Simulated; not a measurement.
All numbers below come from DFT PBE, scalar-relativistic, plane waves, PAW. Settings: cutoff 420 eV, Γ-centred meshes spaced at most about 0.3 Å⁻¹, and about 0.25 Å⁻¹ or finer for metals (2π included), Gaussian smearing. Spin is collinear in cells that carry moments; the others ran without spin or lost their moments.

These are static total energies at zero pressure.

Question: Order these relaxed structures of PdRhF3 by energy, lowest first, with the energy over the lowest of them.
1.
(parallel moments up to 0.6 μB)
```xyz
5
Lattice="4.1561 0.0000 0.0000 0.0000 4.1561 0.0000 0.0000 0.0000 4.1561" Properties=species:S:1:pos:R:3 pbc="T T T"
Pd    0.0000    0.0000    0.0000
Rh    2.0780    2.0780    2.0780
F     0.0000    2.0780    2.0780
F     2.0780    0.0000    2.0780
F     2.0780    2.0780    0.0000
```

2.
(parallel moments up to 0.9 μB)
```xyz
5
Lattice="3.1113 0.0000 0.0000 0.0000 3.1113 0.0000 0.0000 0.0000 8.2036" Properties=species:S:1:pos:R:3 pbc="T T T"
Pd    0.0000    0.0000    4.1018
Rh    0.0000    0.0000    0.0000
F     0.0000    0.0000    1.9342
F     0.0000    0.0000    6.2694
F     1.5556    1.5556    4.1018
```

3.
(no moments)
```xyz
10
Lattice="4.4685 0.0000 0.0000 -2.2343 3.8698 0.0000 0.0000 0.0000 8.0100" Properties=species:S:1:pos:R:3 pbc="T T T"
Pd    0.0000    2.5799    4.0050
Pd    2.2343    1.2899    4.0050
Rh    0.0000    2.5799    0.0000
Rh    2.2343    1.2899    0.0000
F     0.0000    2.5799    1.9762
F     0.0000    2.5799    6.0337
F     2.2343    1.2899    6.0337
F     2.2343    1.2899    1.9762
F     0.0000    0.0000    4.0050
F     0.0000    0.0000    0.0000
```

4.
(parallel moments up to 0.5 μB)
```xyz
5
Lattice="3.8560 0.0000 0.0000 0.0000 3.8560 0.0000 0.0000 0.0000 5.2677" Properties=species:S:1:pos:R:3 pbc="T T T"
Pd    0.0000    0.0000    2.6339
Rh    0.0000    0.0000    0.0000
F     1.9280    1.9280    2.6339
F     0.0000    1.9280    0.0000
F     1.9280    0.0000    0.0000
```

Answer: 3 (0 meV/atom), 2 (87 meV/atom), 4 (113 meV/atom), 1 (148 meV/atom). Forms: cell 3 P6/mmm; cell 2 P4/mmm; cell 4 P4/mmm; cell 1 cubic perovskite type, Pm-3m. Counting F atoms around Pd and Rh (those within 1.25 times the shortest such distance or 1.15 times the sum of covalent radii; a plus sign parts nearer from farther groups; the shortest distance is added where it is long for a bond): cell 3 has Pd 2, Rh 2; cell 2 has Pd 6, Rh 2; cell 4 has Pd 4+8 from 2.7 Å, Rh 4; cell 1 has Pd 12 from 2.9 Å, Rh 6. All come from invented guesses. The lowest form computed is the arrangement of cell 3 with parallel moments up to 1.1 μB (P6/mmm), 22 meV/atom below it.

For metals, differences of a few meV/atom aren't resolved. Another magnetic order may lie lower. Cells relaxed within their symmetry can be saddle points. Some candidate types were left out of the draw beforehand, so a known form may be missing.
